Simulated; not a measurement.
Method: DFT PBE, scalar-relativistic, plane waves, PAW, and for the lanthanide a 4f-in-core norm-conserving potential. The cells use cutoffs of 630 to 690 eV and Γ-centred k meshes spaced at most about 0.3 Å⁻¹ (about 0.25 or finer for metals, 2π included). No spin polarisation in the final relaxations.

Each of these unrelaxed guesses is relaxed in cell and atoms within its symmetry. A guess keeps its type if space group and coordination stay and the shape of the cell changes little (axis ratios within about 15 %, angles within 6°); the volume may change.

1. HoGeF4

```cif
data_structure
_symmetry_space_group_name_H-M 'F-43m'
_symmetry_Int_Tables_number 216
_cell_length_a 7.0928
_cell_length_b 7.0928
_cell_length_c 7.0928
_cell_angle_alpha 90.000
_cell_angle_beta 90.000
_cell_angle_gamma 90.000
_cell_volume 356.82
loop_
_atom_site_label
_atom_site_type_symbol
_atom_site_symmetry_multiplicity
_atom_site_Wyckoff_symbol
_atom_site_fract_x
_atom_site_fract_y
_atom_site_fract_z
_atom_site_occupancy
Ho1 Ho 4 c 0.25000 0.25000 0.25000 1
Ge1 Ge 4 a 0.00000 0.00000 0.00000 1
F1 F 16 e 0.87362 0.37362 0.12638 1
```

2. Dy2Be3O

```cif
data_structure
_symmetry_space_group_name_H-M 'R-3m:H'
_symmetry_Int_Tables_number 166
_cell_length_a 4.8924
_cell_length_b 4.8924
_cell_length_c 10.6848
_cell_angle_alpha 90.000
_cell_angle_beta 90.000
_cell_angle_gamma 120.000
_cell_volume 221.48
loop_
_atom_site_label
_atom_site_type_symbol
_atom_site_symmetry_multiplicity
_atom_site_Wyckoff_symbol
_atom_site_fract_x
_atom_site_fract_y
_atom_site_fract_z
_atom_site_occupancy
Dy1 Dy 6 c 0.33333 0.66667 0.04097 1
Be1 Be 9 d 0.16667 0.33333 0.83333 1
O1 O 3 a 0.00000 0.00000 0.00000 1
```

3. SmAl2Se

```cif
data_structure
_symmetry_space_group_name_H-M 'P-6m2'
_symmetry_Int_Tables_number 187
_cell_length_a 4.4220
_cell_length_b 4.4220
_cell_length_c 5.7947
_cell_angle_alpha 90.000
_cell_angle_beta 90.000
_cell_angle_gamma 120.000
_cell_volume 98.13
loop_
_atom_site_label
_atom_site_type_symbol
_atom_site_symmetry_multiplicity
_atom_site_Wyckoff_symbol
_atom_site_fract_x
_atom_site_fract_y
_atom_site_fract_z
_atom_site_occupancy
Sm1 Sm 1 f 0.66667 0.33333 0.50000 1
Al1 Al 2 i 0.66667 0.33333 0.84777 1
Se1 Se 1 a 0.00000 0.00000 0.00000 1
```

4. Pr3Br2

```cif
data_structure
_symmetry_space_group_name_H-M 'P-3m1'
_symmetry_Int_Tables_number 164
_cell_length_a 5.3715
_cell_length_b 5.3715
_cell_length_c 8.4289
_cell_angle_alpha 90.000
_cell_angle_beta 90.000
_cell_angle_gamma 120.000
_cell_volume 210.62
loop_
_atom_site_label
_atom_site_type_symbol
_atom_site_symmetry_multiplicity
_atom_site_Wyckoff_symbol
_atom_site_fract_x
_atom_site_fract_y
_atom_site_fract_z
_atom_site_occupancy
Pr1 Pr 2 d 0.33333 0.66667 0.14544 1
Pr2 Pr 1 b 0.00000 0.00000 0.50000 1
Br1 Br 2 d 0.66667 0.33333 0.25187 1
```

Task: Which guesses survive the relaxation?

Result: Guess 1 keeps its type.

```tsv
guess	kept	start group	end group	V start (Å³/atom)	V end	b/a and c/a, end over start	nearest neighbours start	nearest neighbours end
1	yes	F-43m	F-43m	14.9	12.8	1.00, 1.00	F 6, Ge 16, Ho 16	F 6, Ge 16, Ho 16
2	no	R-3m	R-3m	12.3	14.7	1.00, 2.44	Be 6, Dy 16, O 6	Be 4, Dy 9, O 6
3	no	P-6m2	P-6m2	24.5	25.6	1.00, 2.10	Al 2, Se 6, Sm 2	Al 4, Se 6, Sm 8
4	no	P-3m1	P-3m1	42.1	30.7	1.00, 2.14	Br 4, Pr 4/6	Br 6, Pr 6/12
```

Neighbours count within 15 % of an atom's shortest distance; end groups are read at 0.02 Å (0.05 Å in metals).

In HoGeF4 F-43m, SmAl2Se P-6m2, Pr3Br2 P-3m1 an odd number of valence electrons (the lanthanide is held trivalent, its 4f shell in the core) allows no gap without spin; another valence of the lanthanide, a larger cell or a magnetic state could open one. A magnetic state wasn't ruled out in cells without spin, among them HoGeF4 F-43m, SmAl2Se P-6m2, Pr3Br2 P-3m1. Cells relaxed within their symmetry can be saddle points.

The lanthanide is trivalent by construction, without f bands, f moments or other valences.

In counts of neighbours, a slash parts the counts of unlike sites.

Run times: 4 of the runs behind this (PBE cell relaxation; inputs of 4 to 6 atoms) took 83 s to 5.8 min of wall time each, on one thread of Arm Neoverse V1 or Arm Neoverse V2. Launch command: `dft run input.yaml --threads 1 --pin off --max-ram 2560MiB --backend cpu --events-out ev --progress --plain --runs-dir out`. The hosts were shared with other jobs. The program was a development build.
